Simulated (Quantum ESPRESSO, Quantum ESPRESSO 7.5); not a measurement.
# graphene, 1 layer, rectangular cell, stepped through strain along the first axis

Aim: how the results for graphene, 1 layer, rectangular cell change with strain along the first axis.

Program: Quantum ESPRESSO 7.5. Level of theory: plane-wave DFT, PBE, GBRV ultrasoft pseudopotentials. Results are calculated unless marked as measured.

## Step 1: Starting point

The cell holds 4 atoms: 4 C. Cell: a = 2.467 Å, b = 4.273 Å, c = 15.000 Å, α = 90.0°, β = 90.0°, γ = 90.0°. It derives from C. Vacuum lies along c.

Set-up: Cell and atoms are first relaxed; each strained cell is then held, the other axis too, and the atoms relax in it. A periodic run with 15 Å of vacuum in the starting cell gives the vacuum levels, and bands follow along a path.

Members -2, -1, 0, 1 and 2 took the same steps and show in the table alone.

## Step 2: Relaxing cell and ions of the reference

What the set-up leaves free in this member is relaxed.

Contents of ref.relax.in:

```
&control
  prefix = 'ref.relax'
  outdir = './out'
  pseudo_dir = './pseudo'
  nstep = 80
  forc_conv_thr = 0.0004
  calculation = 'vc-relax'
  etot_conv_thr = 1e-06
/
&system
  ibrav = 0
  nat = 4
  ntyp = 1
  ecutwfc = 50
  ecutrho = 250
  occupations = 'smearing'
  smearing = 'fd'
  degauss = 0.004
/
&electrons
  conv_thr = 1e-09
  mixing_beta = 0.4
  electron_maxstep = 120
  mixing_mode = 'plain'
/
&ions
/
&cell
  cell_dofree = '2Dxy'
  press_conv_thr = 0.3
/
ATOMIC_SPECIES
  C   12.0110  c_pbe_v1.2.uspp.F.UPF
CELL_PARAMETERS angstrom
  2.46700000000000 0.00000000000000 0.00000000000000
  0.00000000000000 4.27296934227242 0.00000000000000
  0.00000000000000 0.00000000000000 15.00000000000000
ATOMIC_POSITIONS crystal
  C   0.500000000000 0.166666666600 0.500000000000
  C   0.000000000000 0.333333333400 0.500000000000
  C   0.000000000000 0.666666666700 0.500000000000
  C   0.500000000000 0.833333333400 0.500000000000
K_POINTS automatic
  12 8 1 0 0 0
```

Run with:

```sh
$ OMP_NUM_THREADS=1 mpirun -n 4 pw.x -nk 4 -in ref.relax.in > ref.relax.out
```

What it wrote:

```text
Program PWSCF v.7.5 starts
[citation notice left out]

     Parallel version (MPI & OpenMP), running on       4 processor cores
     Number of MPI processes:                 4
     Threads/MPI process:                     1

     MPI processes distributed on     1 nodes
[...]
Current dimensions of program PWSCF are:
     Max number of different atomic species (ntypx) = 10
     Max number of k-points (npk) =  40000
     Max angular momentum in pseudopotentials (lmaxx) =  4
     Found identity + (  0.5000 -0.5000  0.0000) symmetry
     This is a supercell, fractional translations are disabled
     Message from routine setup:
     using ibrav=0 with symmetry is DISCOURAGED, use correct ibrav instead

     K-points division:     npool     =       4
     Subspace diagonalization in iterative solution of the eigenvalue problem:
     a serial algorithm will be used

     G-vector sticks info
     --------------------
     sticks:   dense  smooth     PW     G-vecs:    dense   smooth      PW
     Sum         755     597    183                71281    51035    8681

     Using Slab Decomposition

     bravais-lattice index     =            0
     lattice parameter (alat)  =       4.6620  a.u.
     unit-cell volume          =    1067.0550 (a.u.)^3
     number of atoms/cell      =            4
     number of atomic types    =            1
     number of electrons       =        16.00
     number of Kohn-Sham states=           12
     kinetic-energy cutoff     =      50.0000  Ry
     charge density cutoff     =     250.0000  Ry
     scf convergence threshold =      1.0E-09
     mixing beta               =       0.4000
     number of iterations used =            8  plain     mixing
     energy convergence thresh.=      1.0E-06
     force convergence thresh. =      4.0E-04
     press convergence thresh. =      3.0E-01
     Exchange-correlation= SLA  PW   PBE  PBE
                           (   1   4   3   4   0   0   0)
     nstep                     =           80

     celldm(1)=   4.661954  celldm(2)=   0.000000  celldm(3)=   0.000000
     celldm(4)=   0.000000  celldm(5)=   0.000000  celldm(6)=   0.000000

     crystal axes: (cart. coord. in units of alat)
               a(1) = (   1.000000   0.000000   0.000000 )
               a(2) = (   0.000000   1.732051   0.000000 )
               a(3) = (   0.000000   0.000000   6.080259 )

     reciprocal axes: (cart. coord. in units 2 pi/alat)
               b(1) = (  1.000000  0.000000  0.000000 )
               b(2) = (  0.000000  0.577350  0.000000 )
               b(3) = (  0.000000  0.000000  0.164467 )

     PseudoPot. # 1 for C  read from file:
     ./pseudo/c_pbe_v1.2.uspp.F.UPF
     Pseudo is Ultrasoft + core correction, Zval =  4.0
     Generated by new atomic code, or converted to UPF format
     Using radial grid of  721 points,  4 beta functions with:
                l(1) =   0
                l(2) =   0
                l(3) =   1
                l(4) =   1
     Q(r) pseudized with  8 coefficients,  rinner =    1.100   1.100   1.100

     atomic species   valence    mass     pseudopotential
     C                 4.00    12.01100     C ( 1.00)

      8 Sym. Ops., with inversion, found

   Cartesian axes

     site n.     atom                  positions (alat units)
         1        C      tau(   1) = (   0.5000000   0.2886751   3.0401297  )
         2        C      tau(   2) = (   0.0000000   0.5773503   3.0401297  )
         3        C      tau(   3) = (   0.0000000   1.1547005   3.0401297  )
         4        C      tau(   4) = (   0.5000000   1.4433757   3.0401297  )

     number of k points=    35  Fermi-Dirac smearing, width (Ry)=  0.0040
                       cart. coord. in units 2pi/alat
        k(    1) = (   0.0000000   0.0000000   0.0000000), wk =   0.0208333
        k(    2) = (   0.0000000   0.0721688   0.0000000), wk =   0.0416667
        k(    3) = (   0.0000000   0.1443376   0.0000000), wk =   0.0416667
        k(    4) = (   0.0000000   0.2165064   0.0000000), wk =   0.0416667
        k(    5) = (   0.0000000  -0.2886751   0.0000000), wk =   0.0208333
        k(    6) = (   0.0833333   0.0000000   0.0000000), wk =   0.0416667
        k(    7) = (   0.0833333   0.0721688   0.0000000), wk =   0.0833333
        k(    8) = (   0.0833333   0.1443376   0.0000000), wk =   0.0833333
        k(    9) = (   0.0833333   0.2165064   0.0000000), wk =   0.0833333
        k(   10) = (   0.0833333  -0.2886751   0.0000000), wk =   0.0416667
[...]
k(   35) = (  -0.5000000  -0.2886751   0.0000000), wk =   0.0208333

     Dense  grid:    71281 G-vectors     FFT dimensions: (  24,  45, 144)

     Smooth grid:    51035 G-vectors     FFT dimensions: (  24,  40, 128)

     Estimated max dynamical RAM per process >      70.62 MB

     Estimated total dynamical RAM >     230.29 MB

     Initial potential from superposition of free atoms

     starting charge      15.9998, renormalised to      16.0000

     negative rho (up, down):  2.625E-04 0.000E+00
     Starting wfcs are   16 randomized atomic wfcs

     total cpu time spent up to now is        0.8 secs

     per-process dynamical memory:    50.5 Mb

     Self-consistent Calculation

     iteration #  1     ecut=    50.00 Ry     beta= 0.40
     Davidson diagonalization with overlap
     ethr =  1.00E-02,  avg # of iterations =  3.0

     negative rho (up, down):  1.429E-04 0.000E+00

     total cpu time spent up to now is        2.0 secs

     total energy              =     -45.98035139 Ry
     estimated scf accuracy    <       0.37727497 Ry

     iteration #  2     ecut=    50.00 Ry     beta= 0.40
[...]
negative rho (up, down):  1.819E-04 0.000E+00

[...]
total energy              =     -45.94812261 Ry
     estimated scf accuracy    <       0.08217233 Ry

     iteration #  3     ecut=    50.00 Ry     beta= 0.40
[...]
negative rho (up, down):  1.383E-04 0.000E+00

[...]
total energy              =     -45.96286015 Ry
     estimated scf accuracy    <       0.00225921 Ry

     iteration #  4     ecut=    50.00 Ry     beta= 0.40
[...]
negative rho (up, down):  9.919E-05 0.000E+00

[...]
total energy              =     -45.96245196 Ry
     estimated scf accuracy    <       0.00262088 Ry

     iteration #  5     ecut=    50.00 Ry     beta= 0.40
[...]
negative rho (up, down):  5.942E-05 0.000E+00

[...]
total energy              =     -45.96283850 Ry
[...]
The G-vectors are recalculated for the final unit cell
     Results may differ from those at the preceding step.

     G-vector sticks info
     --------------------
     sticks:   dense  smooth     PW     G-vecs:    dense   smooth      PW
     Sum         755     597    183                71217    50971    8681

     Using Slab Decomposition

     bravais-lattice index     =            0
     lattice parameter (alat)  =       4.6620  a.u.
     unit-cell volume          =    1066.4690 (a.u.)^3
     number of atoms/cell      =            4
     number of atomic types    =            1
     number of electrons       =        16.00
     number of Kohn-Sham states=           12
     kinetic-energy cutoff     =      50.0000  Ry
     charge density cutoff     =     250.0000  Ry
     scf convergence threshold =      1.0E-11
     mixing beta               =       0.4000
     number of iterations used =            8  plain     mixing
     press convergence thresh. =      3.0E-01
     Exchange-correlation= SLA  PW   PBE  PBE
                           (   1   4   3   4   0   0   0)

     celldm(1)=   4.661954  celldm(2)=   0.000000  celldm(3)=   0.000000
     celldm(4)=   0.000000  celldm(5)=   0.000000  celldm(6)=   0.000000

     crystal axes: (cart. coord. in units of alat)
               a(1) = (   0.999651   0.000000   0.000000 )
               a(2) = (   0.000000   1.731705   0.000000 )
               a(3) = (   0.000000   0.000000   6.080259 )

     reciprocal axes: (cart. coord. in units 2 pi/alat)
               b(1) = (  1.000350  0.000000  0.000000 )
               b(2) = (  0.000000  0.577466  0.000000 )
               b(3) = (  0.000000  0.000000  0.164467 )

     PseudoPot. # 1 for C  read from file:
     ./pseudo/c_pbe_v1.2.uspp.F.UPF
     Pseudo is Ultrasoft + core correction, Zval =  4.0
     Generated by new atomic code, or converted to UPF format
     Using radial grid of  721 points,  4 beta functions with:
                l(1) =   0
                l(2) =   0
                l(3) =   1
                l(4) =   1
     Q(r) pseudized with  8 coefficients,  rinner =    1.100   1.100   1.100

     atomic species   valence    mass     pseudopotential
     C                 4.00    12.01100     C ( 1.00)

      8 Sym. Ops., with inversion, found

   Cartesian axes

     site n.     atom                  positions (alat units)
         1        C      tau(   1) = (   0.4998253   0.2886627   3.0401297  )
         2        C      tau(   2) = (   0.0000000   0.5771895   3.0401297  )
         3        C      tau(   3) = (   0.0000000   1.1545153   3.0401297  )
         4        C      tau(   4) = (   0.4998253   1.4430421   3.0401297  )

     number of k points=    35  Fermi-Dirac smearing, width (Ry)=  0.0040
                       cart. coord. in units 2pi/alat
        k(    1) = (   0.0000000   0.0000000   0.0000000), wk =   0.0208333
        k(    2) = (   0.0000000   0.0721832   0.0000000), wk =   0.0416667
        k(    3) = (   0.0000000   0.1443664   0.0000000), wk =   0.0416667
        k(    4) = (   0.0000000   0.2165496   0.0000000), wk =   0.0416667
        k(    5) = (   0.0000000  -0.2887328   0.0000000), wk =   0.0208333
        k(    6) = (   0.0833625   0.0000000   0.0000000), wk =   0.0416667
        k(    7) = (   0.0833625   0.0721832   0.0000000), wk =   0.0833333
        k(    8) = (   0.0833625   0.1443664   0.0000000), wk =   0.0833333
        k(    9) = (   0.0833625   0.2165496   0.0000000), wk =   0.0833333
        k(   10) = (   0.0833625  -0.2887328   0.0000000), wk =   0.0416667
[...]
k(   35) = (  -0.5001748  -0.2887328   0.0000000), wk =   0.0208333

     Dense  grid:    71217 G-vectors     FFT dimensions: (  24,  45, 144)

     Smooth grid:    50971 G-vectors     FFT dimensions: (  24,  40, 128)

     Estimated max dynamical RAM per process >      71.12 MB

     Estimated total dynamical RAM >     232.31 MB

     Initial potential from superposition of free atoms

     starting charge      15.9998, renormalised to      16.0000

     negative rho (up, down):  2.622E-04 0.000E+00
     Starting wfcs are   16 randomized atomic wfcs

     total cpu time spent up to now is       23.2 secs

     per-process dynamical memory:    51.0 Mb

     Self-consistent Calculation

     iteration #  1     ecut=    50.00 Ry     beta= 0.40
     Davidson diagonalization with overlap
     c_bands:  1 eigenvalues not converged
     c_bands:  2 eigenvalues not converged
     c_bands:  2 eigenvalues not converged
     c_bands:  2 eigenvalues not converged
     ethr =  1.00E-06,  avg # of iterations = 16.4

     negative rho (up, down):  1.452E-04 0.000E+00

     total cpu time spent up to now is       26.5 secs

     total energy              =     -45.97122020 Ry
     estimated scf accuracy    <       0.40401016 Ry

[...]
iteration # 10     ecut=    50.00 Ry     beta= 0.40
[...]
negative rho (up, down):  2.219E-05 0.000E+00

[...]
End of self-consistent calculation

          k = 0.0000 0.0000 0.0000 (  6343 PWs)   bands (ev):

   -21.2264 -15.9937 -14.9562  -9.3435  -8.1541  -4.7808  -4.7752  -4.0939
    -0.0500   1.5236   2.4180   2.8626

          k = 0.0000 0.0722 0.0000 (  6370 PWs)   bands (ev):

   -21.1343 -16.8743 -13.9388  -9.2334  -8.0627  -5.1492  -4.9767  -4.6139
     0.6129   1.6489   2.5444   2.9901

          k = 0.0000 0.1444 0.0000 (  6406 PWs)   bands (ev):

   -20.8584 -17.9808 -12.4294  -8.9045  -7.7927  -6.1555  -5.6418  -5.4824
     2.0250   2.0551   2.9232   3.3728

          k = 0.0000 0.2165 0.0000 (  6374 PWs)   bands (ev):

   -20.4006 -18.9540 -10.8103  -8.3623  -7.5597  -7.3583  -6.6936  -6.1328
     2.6515   3.5525   3.7438   4.0104

          k = 0.0000-0.2887 0.0000 (  6366 PWs)   bands (ev):

   -19.7640 -19.7640  -9.1572  -9.1572  -7.6178  -7.6178  -6.7879  -6.7879
     3.5270   3.5270   4.4157   4.4157

          k = 0.0834 0.0000 0.0000 (  6375 PWs)   bands (ev):

   -21.1035 -15.8884 -14.8526  -9.1966  -8.6787  -5.2652  -5.0428  -3.9442
    -0.0905   1.6908   2.5866   3.0327

[...]
the Fermi energy is    -1.7326 ev

!    total energy              =     -45.96284463 Ry
     estimated scf accuracy    <          6.2E-12 Ry
     smearing contrib. (-TS)   =      -0.00023097 Ry
     internal energy E=F+TS    =     -45.96261366 Ry

     The total energy is F=E-TS. E is the sum of the following terms:
     one-electron contribution =    -314.33672658 Ry
     hartree contribution      =     159.96513073 Ry
     xc contribution           =     -14.53139813 Ry
     ewald contribution        =     122.94038032 Ry

     convergence has been achieved in  10 iterations

     negative rho (up, down):  2.219E-05 0.000E+00

     Forces acting on atoms (cartesian axes, Ry/au):

     atom    1 type  1   force =     0.00000000   -0.00002346    0.00000000
     atom    2 type  1   force =     0.00000000    0.00002397   -0.00000000
     atom    3 type  1   force =     0.00000000   -0.00002397    0.00000000
     atom    4 type  1   force =     0.00000000    0.00002346   -0.00000000

     Total force =     0.000047     Total SCF correction =     0.000001

     Computing stress (Cartesian axis) and pressure

     negative rho (up, down):  2.219E-05 0.000E+00
          total   stress  (Ry/bohr**3)                   (kbar)     P=       -0.04
  -0.00000041   0.00000000   0.00000000           -0.06        0.00        0.00
   0.00000000   0.00000037   0.00000000            0.00        0.05        0.00
   0.00000000   0.00000000  -0.00000082            0.00        0.00       -0.12

[...]
=------------------------------------------------------------------------------=
   JOB DONE.
=------------------------------------------------------------------------------=
```

Run time: 37 s. Hardware: 4 MPI ranks of Arm Neoverse V1, shared host; peak memory 0.4 GiB.

Little changed from the start: no atom moved by 0.005 Å and no cell edge by 0.1 %.

 The last row is no step: it is a fresh SCF in the final cell with a new plane-wave basis, +0 meV from the row before.

Numbers from this step:

- free energy: -625.3564 eV
- energy at zero smearing: -625.3548 eV
- Fermi energy: -1.733 eV

[end of part 1 of 5]

[Logs are printed without paths, hosts, clocks, repeated set-up lines and the standing remarks that a program may print on its own settings, such as how far it seeks lower states.]

[Hosts, paths, dates, database ids (printed as entryN), source tags and the programs' standing remarks are cut or masked in the printed files.]

[Maps of the electrostatic potential energy from the unnamed code leave out the sawtooth potential of an applied field or a dipole correction, so their vacuum need not be flat; planar profiles and work functions include it.]
